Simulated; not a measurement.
Computed with DFT PBE, scalar-relativistic, plane waves, PAW. All cells share a 420 eV cutoff and Γ-centred k meshes spaced at most about 0.3 Å⁻¹ (about 0.25 or finer for metals, 2π included). No spin polarisation.

All energies are static (0 K, no zero-point motion).

**Question.** Order these relaxed structures of CuGe₃Sb₂I by energy, lowest first, with the energy over the lowest of them.
A.

Space group P4/mmm (No. 123). a = 3.838 Å, b = 3.838 Å, c = 12.478 Å, α = 90.00°, β = 90.00°, γ = 90.00°
```json
{"atom": "Cu", "site": "1b", "symmetry": "4/mmm", "x": "0.0000", "y": "0.0000", "z": "0.5000"}
{"atom": "Ge", "site": "2g", "symmetry": "4mm", "x": "0.0000", "y": "0.0000", "z": "0.3097"}
{"atom": "Ge", "site": "1d", "symmetry": "4/mmm", "x": "0.5000", "y": "0.5000", "z": "0.5000"}
{"atom": "Sb", "site": "2h", "symmetry": "4mm", "x": "0.5000", "y": "0.5000", "z": "0.7596"}
{"atom": "I", "site": "1c", "symmetry": "4/mmm", "x": "0.5000", "y": "0.5000", "z": "0.0000"}
```

B.

Space group Pmm2 (No. 25). a = 4.100 Å, b = 10.014 Å, c = 4.415 Å, α = 90.00°, β = 90.00°, γ = 90.00°
| atom | site | symmetry | x | y | z |
| --- | --- | --- | --- | --- | --- |
| Cu | 1d | mm2 | 0.5000 | 0.5000 | 0.4159 |
| Ge | 2h | m.. | 0.5000 | 0.6354 | 0.9351 |
| Ge | 1a | mm2 | 0.0000 | 0.0000 | 0.6185 |
| Sb | 2g | m.. | 0.0000 | 0.7011 | 0.5546 |
| I | 1c | mm2 | 0.5000 | 0.0000 | 0.1229 |

**Answer.** B (0 meV/atom), A (35 meV/atom). Both come from invented guesses. Even the lowest of the cells shown lies +0.16 eV/atom against the elements.

These runs have no spin–orbit coupling, which can matter for I and Sb. No Hubbard U is applied to the 3d shell of Cu. Cells relaxed within their symmetry can be saddle points. Some types were kept out of the candidates beforehand, so the set may lack a known form.
